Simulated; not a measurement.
Fcc Ag (110), 5 layers, DFT, r2SCAN, all-electron LAPW, non-relativistic, on 2 threads of Intel(R) Xeon(R) Platinum 8488C (Sapphire Rapids) (shared host).

Command: `dft run input.yaml --threads 2 --pin off --max-ram 4096MiB --backend cpu --events-out ev --progress --plain --runs-dir out`

```yaml
crystal:
  lattice:
    - [2.9021649875, 0.0, 0.0]
    - [0.0, 4.1042810855, 0.0]
    - [0.0, 0.0, 21.8043]
  atoms:
    - { symbol: Ag, position: [0.0, 0.0, 0.370702045] }
    - { symbol: Ag, position: [0.5, 0.5, 0.4315707167] }
    - { symbol: Ag, position: [0.0, 0.0, 0.5000000003] }
    - { symbol: Ag, position: [0.5, 0.5, 0.5684292841] }
    - { symbol: Ag, position: [0.0, 0.0, 0.6292979539] }
kpoints:
  mp_grid: { grid: [14, 10, 1] }
scf:
  occupations: { method: fermi_dirac, width: 0.05 }
hamiltonian:
  xc: r2scan
  pseudopotentials:
    kind: all_electron
    lapw: { basis_error: 0.001 }
    relativity: none
output:
  forces: true
  stress: true
  eigenvalues: true
efield:
  axis: 3
  amplitude: 0
  dipole_correction: true
```

Q: How large is the problem that the program sets up?

A: 48 irreducible k-points, 2437 plane waves at Γ, 57 bands.

Q: About how long does it take, and how much memory?

A: 2.1 min of wall time for 9 SCF iterations, with a peak of 1.3 GiB. Times on shared machines scatter by tens of per cent.
